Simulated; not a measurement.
Method: DFT PBE, scalar-relativistic, plane waves, PAW. Cutoff 420 eV, Γ-centred meshes of about 0.25 Å⁻¹ or finer for metals and 0.3 Å⁻¹ for insulators (2π included), Gaussian smearing. No spin polarisation. Cell and atoms relax within the symmetry of the start, first on a coarse mesh.

One candidate of a structure search for B₆As was a cell proposed by chemical analogy (P-3m1), with a guessed size:

```
CELL_PARAMETERS angstrom
6.15000 0.00000 0.00000
-3.07500 5.32606 0.00000
0.00000 0.00000 4.60000
ATOMIC_POSITIONS crystal
B 0.09670 0.90330 0.70400
B 0.80660 0.90330 0.70400
B 0.09670 0.19340 0.70400
B 0.15600 0.31200 0.07000
B 0.31200 0.15600 0.93000
B 0.15600 0.84400 0.07000
B 0.84400 0.68800 0.93000
B 0.68800 0.84400 0.07000
B 0.84400 0.15600 0.93000
B 0.90330 0.80660 0.29600
B 0.90330 0.09670 0.29600
B 0.19340 0.09670 0.29600
As 0.66667 0.33333 0.82600
As 0.33333 0.66667 0.17400
```

Problem. Where does the relaxation end?

Solution. It goes from P-3m1 at 10.8 Å³/atom to P-3m1 at 10.8 Å³/atom. Conventional cell: a = 6.350 Å, c = 4.317 Å. B on its first site has 3 B at 1.70–1.72 Å, 2 B at 1.85 Å and 2 B at 2.01 Å; around B on its second site lie 1 B at 1.72 Å, 4 B at 1.84–1.85 Å and 1 As at 2.05 Å; around As lie 3 B at 2.05 Å.

```
B As
1.0
     6.35032    0.00000    0.00000
    -3.17516    5.49954    0.00000
     0.00000    0.00000    4.31703
B As
12 2
Direct
  0.08938 0.91062 0.70367
  0.82124 0.91062 0.70367
  0.08938 0.17876 0.70367
  0.16058 0.32115 0.05790
  0.32115 0.16058 0.94210
  0.16058 0.83942 0.05790
  0.83942 0.67885 0.94210
  0.67885 0.83942 0.05790
  0.83942 0.16058 0.94210
  0.91062 0.82124 0.29633
  0.91062 0.08938 0.29633
  0.17876 0.08938 0.29633
  0.66667 0.33333 0.76221
  0.33333 0.66667 0.23779
```

Problem. Compare it with the best structure found for B₆As at this level.

Solution. It lies 0.54 eV/atom above the lowest cell, which is no proven ground state. Space group R-3m (No. 166), trigonal, a = 6.153 Å, c = 11.921 Å. Around B on its first site lie 6 B at 1.78–1.90 Å; B on its second site is surrounded by 5 B at 1.73–1.81 Å and 1 As at 2.01 Å; As is surrounded by 3 B at 2.01 Å and 1 As at 2.41 Å. Counting B atoms around As (those within 1.25 times the shortest such distance or 1.15 times the sum of covalent radii), the guess's end and the lowest cell both have As 3. The guess's end holds B–B units of three or more atoms (shortest 1.70 Å); the lowest cell holds B–B bonds in all directions (shortest 1.73 Å) and As–As pairs (shortest 2.41 Å). The lowest cell has 9.3 Å³/atom and a gap of 2.65 eV on its mesh, against no gap for the guess's end.

Kohn–Sham gaps at this level usually fall short of measured ones. The guess's end is held by its symmetry and can be a saddle point. Some structure types and database cells were kept out of the candidates from the start, so a known form may be missing.

Timing: 3 of the runs behind this (PBE cell relaxation; inputs of 14 atoms) needed 45 s to 2 min of wall time each, on one thread of Intel Xeon at 2.7 GHz. Launch command: `dft run input.yaml --threads 1 --pin off --max-ram 2560MiB --backend cpu --events-out ev --progress --plain --runs-dir out`. The hosts were shared, and the program was a development build.
